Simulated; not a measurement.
Computed with DFT PBE, scalar-relativistic, plane waves, PAW. Settings: cutoff 420 eV, Γ-centred meshes spaced at most about 0.3 Å⁻¹ (2π included), Gaussian smearing. No spin polarisation in the final relaxations.

These are static total energies at zero pressure.

Two forms of Hf₂SnSe₆ were relaxed alike.

A.

```cif
data_structure
_symmetry_space_group_name_H-M 'P-31m'
_symmetry_Int_Tables_number 162
_cell_length_a 6.6105
_cell_length_b 6.6105
_cell_length_c 7.2051
_cell_angle_alpha 90.000
_cell_angle_beta 90.000
_cell_angle_gamma 120.000
_cell_volume 272.67
loop_
_atom_site_label
_atom_site_type_symbol
_atom_site_symmetry_multiplicity
_atom_site_Wyckoff_symbol
_atom_site_fract_x
_atom_site_fract_y
_atom_site_fract_z
_atom_site_occupancy
Hf1 Hf 2 c 0.66667 0.33333 0.00000 1
Sn1 Sn 1 a 0.00000 0.00000 0.00000 1
Se1 Se 6 k 0.66043 0.66043 0.22025 1
```

B.

```cif
data_structure
_symmetry_space_group_name_H-M 'R-3:H'
_symmetry_Int_Tables_number 148
_cell_length_a 6.6119
_cell_length_b 6.6119
_cell_length_c 21.5471
_cell_angle_alpha 90.000
_cell_angle_beta 90.000
_cell_angle_gamma 120.000
_cell_volume 815.77
loop_
_atom_site_label
_atom_site_type_symbol
_atom_site_symmetry_multiplicity
_atom_site_Wyckoff_symbol
_atom_site_fract_x
_atom_site_fract_y
_atom_site_fract_z
_atom_site_occupancy
Hf1 Hf 6 c 0.66667 0.33333 0.16668 1
Sn1 Sn 3 b 0.33333 0.66667 0.16667 1
Se1 Se 18 f 0.99378 0.32708 0.09303 1
```

Question: Which arrangement of the elements on these sites is preferred, and by what margin?

Answer: They are level within the accuracy (under 1 meV/atom apart). The two share one framework of sites and differ in which element sits where. A has Hf and Sn ordered on cadmium iodide sites, space group P-31m (No. 162), 30.3 Å³/atom and a gap of 0.15 eV on its mesh; B has Hf and Sn ordered on cadmium iodide sites, space group R-3 (No. 148), 30.2 Å³/atom and a gap of 0.17 eV. Counting Se atoms around Hf and Sn (those within 1.25 times the shortest such distance or 1.15 times the sum of covalent radii), A and B both have Hf 6, Sn 6. In A, around Hf lie 6 Se at 2.70 Å; Sn is surrounded by 6 Se at 2.75 Å; Se is surrounded by 2 Hf at 2.70 Å and 1 Sn at 2.75 Å. In B, around Hf lie 6 Se at 2.70 Å; around Sn lie 6 Se at 2.75 Å; Se has 2 Hf at 2.70 Å and 1 Sn at 2.75 Å. Both come from invented guesses. A third cell relaxed alike, in P-3m1, lies 48 meV/atom below the lower of the two.

Weakly bound directions are ill-defined at this level, which has no dispersion term (P-31m, R-3), and this can change margins and order among such cells. These runs have no spin–orbit coupling, which can matter for Hf. Kohn–Sham gaps at this level usually fall short of measured ones. Cells relaxed within their symmetry can be saddle points.

Timing: 3 of the runs behind this (PBE cell relaxation; inputs of 9 atoms) took 54 s to 4.5 min of wall time each, on one thread of Intel Xeon 6975P-C (Granite Rapids). Launch command: `dft run input.yaml --threads 1 --pin off --max-ram 2560MiB --backend cpu --events-out ev --progress --plain --runs-dir out`. The hosts were shared, so the times are rough. The program was a development build.
